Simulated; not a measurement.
CsCl-type ZrCu

The computed numbers are results of PBE, scalar-relativistic (no spin polarisation) in a plane-wave PAW code at 420 eV, Γ-centred 10×10×10 mesh, 0.05 eV Gaussian smearing; PAW files: the program's generated set soft_2.

```xyz
2
Lattice="3.2705 0.0000 0.0000 0.0000 3.2705 0.0000 0.0000 0.0000 3.2705" Properties=species:S:1:pos:R:3 pbc="T T T"
Zr    0.0000    0.0000    0.0000
Cu    1.6353    1.6353    1.6353
```

This is a trial structure made by placing the elements on a prototype's sites, so it needn't be the stable form.

The cell above was scaled in volume, its shape and atoms being fixed by the lattice's symmetry. Energies are counted from the cell above.

The cell is relaxed to zero pressure at this level.

```csv
V (Å³/atom),ΔE (meV/atom),P from the stress (GPa)
16.529,21.61,7.54
16.792,11.13,5.26
17.142,2.69,2.49
17.492,0.00,-0.01
17.841,2.50,-2.26
18.191,9.67,-4.29
18.716,28.21,-6.96
19.241,54.85,-9.24
```

Q: Do the energies and the pressures agree? Compare −ΔE/ΔV between neighbouring points (1 meV/Å³ = 0.1602 GPa) with the mean of their pressures.

A: 
```
interval (Å³/atom)  −ΔE/ΔV (GPa)  mean P (GPa)
    16.53 to 16.79           6.4           6.4
    16.79 to 17.14           3.9           3.9
    17.14 to 17.49           1.2           1.2
    17.49 to 17.84          -1.1          -1.1
    17.84 to 18.19          -3.3          -3.3
    18.19 to 18.72          -5.7          -5.6
    18.72 to 19.24          -8.1          -8.1
```
They differ by 0.04 GPa at most.

Q: What do the two routes give for V0, B0 and B0′?

A: A third-order Birch–Murnaghan fit of the energies: V0 = 17.49 Å³/atom, B0 = 119 GPa, B0′ = 4.2. A polynomial of P in ln V, with B = −dP/d ln V at P = 0: V0 = 17.49 Å³/atom, B0 = 119 GPa, B0′ = 4.2.

B0·V0 = 118.6 GPa × 17.49 Å³ = 12.95 eV/atom sets the scale: near the minimum ΔE ≈ ½ B0 V0 x², with x = V/V0 − 1, and a pressure of 1.2 GPa squeezes the volume by about 1 %. At the ends of the curve: x = −5.5 % predicts 19.6 meV/atom and the run gives 21.6; x = +10.0 % predicts 64.7 meV/atom and the run gives 54.9. Compression costs more and expansion less than the parabola says, since the crystal stiffens as it shrinks; B0′ measures that. The run is a metal.

Cost: 8 of the runs behind this (PBE single point; inputs of 2 atoms) needed 1.1 to 8.6 s of wall time each (median 1.2 s), on 2 threads of Arm Neoverse V1. Launch command: `dft run input.yaml --threads 2 --pin off --max-ram 2662MiB --backend cpu --events-out ev --progress --plain --runs-dir out`. The hosts were shared, and the program was a development build.
